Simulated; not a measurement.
All numbers below come from DFT PBE, scalar-relativistic, plane waves, PAW. Settings of the last relaxation (6-atom cell): 420 eV, 8×8×8 k points, Gaussian smearing of 0.10 eV, no spin polarisation.

Formation energies are uncorrected and refer to the elements' standard structures at the same level (O₂ as a molecule). The references include grey tin.

Task: Give a relaxed trial structure of a tetragonal metal made of O, Sn and Sr, with a formation energy near −1.39 eV/atom and a density near 4.85 g/cm³, in a cell of 6 atoms.

Result: Sr2SnO3, space group P4mm (No. 99). Around Sr lie 3 O at 2.40–2.46 Å, 1 O at 2.64 Å, 4 Sr at 3.39 Å, 2 Sn at 3.39 Å and 2 Sn at 3.61 Å; around Sn lie 4 O at 2.41 Å, 4 Sr at 3.39 Å and 4 Sr at 3.61 Å; around O on a site of symmetry 2mm lie 2 Sn at 2.41 Å, 1 Sr at 2.46 Å and 1 Sr at 2.64 Å; O on a site of symmetry 4mm has 4 Sr at 2.40 Å.

```cif
data_structure
_symmetry_space_group_name_H-M 'P 1'
_symmetry_Int_Tables_number 1
_cell_length_a 4.7902
_cell_length_b 4.7902
_cell_length_c 5.1024
_cell_angle_alpha 90.000
_cell_angle_beta 90.000
_cell_angle_gamma 90.000
_cell_volume 117.08
loop_
_atom_site_label
_atom_site_type_symbol
_atom_site_fract_x
_atom_site_fract_y
_atom_site_fract_z
_atom_site_occupancy
Sr1 Sr 0.50000 0.00000 0.46020 1
Sr2 Sr 0.00000 0.50000 0.46020 1
Sn1 Sn 0.50000 0.50000 0.93023 1
O1 O 0.50000 0.00000 0.97853 1
O2 O 0.00000 0.50000 0.97853 1
O3 O 0.00000 0.00000 0.47539 1
```

| Quantity | Value |
| --- | --- |
| Volume per atom | 19.51 Å³ |
| Density | 4.85 g/cm³ |
| Energy over the elements | −1.39 eV/atom |
| Gap on the 8×8×8 mesh of the 6-atom cell | 0 eV (a metal) |

The structure comes from a generated guess, relaxed at this level; another structure or a mixture of phases may lie lower. The answer needn't be unique; the calculation gave this one.

A structure relaxed within its symmetry needn't be a true minimum. Another cell of Sr2SnO3 relaxed alike, in P6/mmm, lies 68 meV/atom lower, so this cell isn't the stable form at this level.

Wall-clock times with 6 atoms in the input, where recorded: PBE single point, 3.9 s; PBE cell relaxation (3 runs), 25 s to 2.4 min each. They ran on one thread of Intel Xeon 6975P-C (Granite Rapids). Launch command: `dft run input.yaml --threads 1 --pin off --max-ram 2560MiB --backend cpu --events-out ev --progress --plain --runs-dir out`. Each time covers all that its run computed. The hosts were shared, and the program was a development build.
